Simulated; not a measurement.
**Mg2Ge: from the start to rest**

Wanted: the geometry at rest of Mg2Ge (a known structure type filled with other elements, at an estimated volume), relaxing cell and atoms, and its electronic structure there.

Program: an electronic-structure code. Level of theory: DFT, PBE, no spin polarisation, plane waves, PAW. These are calculated values, not measurements.

## (1) Geometry

Symmetry: Fm-3m, No. 225, cubic system. Conventional cell: a = 6.556 Å, b = 6.556 Å, c = 6.556 Å, α = 90.00°, β = 90.00°, γ = 90.00°. Around Mg (site symmetry -43m) lie 4 Ge at 2.84 Å. Ge (site symmetry m-3m) is surrounded by 8 Mg at 2.84 Å.

Its coordinates follow in the input file.

The first density is read from a saved solution for the starting cell.

## (2) Relaxing

input.yaml reads:

```yaml
crystal:
  lattice:
    - [0.0, 3.27799, 3.27799]
    - [3.27799, 0.0, 3.27799]
    - [3.27799, 3.27799, 0.0]
  atoms:
    - { symbol: Mg, position: [0.25, 0.25, 0.25] }
    - { symbol: Mg, position: [0.75, 0.75, 0.75] }
    - { symbol: Ge, position: [0.0, 0.0, 0.0] }
  symmetry: { tolerance: 0.0003 }
kpoints:
  mp_grid: { grid: [8, 8, 8], shift: [0, 0, 0] }
magnetization:
  spin_polarized: false
scf:
  occupations: { method: cold, width: 0.0105 }
  lower_state_search: "off"
hamiltonian:
  pseudopotentials: { kind: paw }
  xc: pbe
basis:
  ecutwfc: 420
  fft_grid_basis: typed
relax:
  max_steps: 40
  cell: { p_target: 0.0 }
  f_tol: 0.03
output:
  forces: true
  stress: true
  eigenvalues: true
  bader: true
  populations: true
  elf: true
  write_potential: true
  volumetric_format: npy
  dos:
    e_range: [-12, 8]
    de: 0.05
    projected: { site_lists: { Ge: [Ge], Mg: [Mg] } }
  write_density: true
checkpoint:
  read: saved_state
```

On the command line:

```
$ dft run input.yaml --threads 2 --pin off --max-ram 2560MiB --backend cpu --events-out ev --progress --plain --runs-dir out
```

What does the calculation give? Wanted: moves; energy gained; largest move; cell; volume; pressure at the end; gap; least direct gap; Bader charges.

**Answer**, as computed:

| quantity | value |
| --- | --- |
| moves | 2 |
| energy gained | 12.9 meV/atom |
| largest move | 0.00 Å |
| space group (0.01 Å), before / after | Fm-3m / Fm-3m |
| cell | a = 4.541 Å, b = 4.541 Å, c = 4.541 Å, α = 60.00°, β = 60.00°, γ = 60.00° |
| volume | 22.07 Å³/atom (-6.0 %) |
| pressure at the end | -0.02 GPa |
| formation energy (elements from separate runs) | -0.28 eV/atom |
| gap (mesh) | 0.16 eV, indirect |
| least direct gap | 0.95 eV |
| Bader charges | Mg +1.47, Ge -2.93 e |

What this shows: The volume shrank by 6.0 %, and the atoms end where they began within the cell; the energy fell by 12.9 meV per atom. The run held to 48 symmetry operations, so a lower structure without them is not ruled out. The levels show a gap of 0.16 eV, with the least direct gap at 0.95 eV. A semilocal functional usually gives too small a gap. At the density minimum between Mg and Ge (2.78 Å) the ELF is 0.14 and the density 0.16 e/Å³, a closed-shell (ionic or weak) contact. By Bader's partition Mg gives up most (+1.47 e) and Ge takes most (-2.93 e).

Timing: the run behind this (3 atoms in its input) took 19 s of wall time on 2 threads of Intel Xeon Platinum 8488C (Sapphire Rapids), with a peak memory of 0.44 GiB. The host was shared, and the program was a development build.
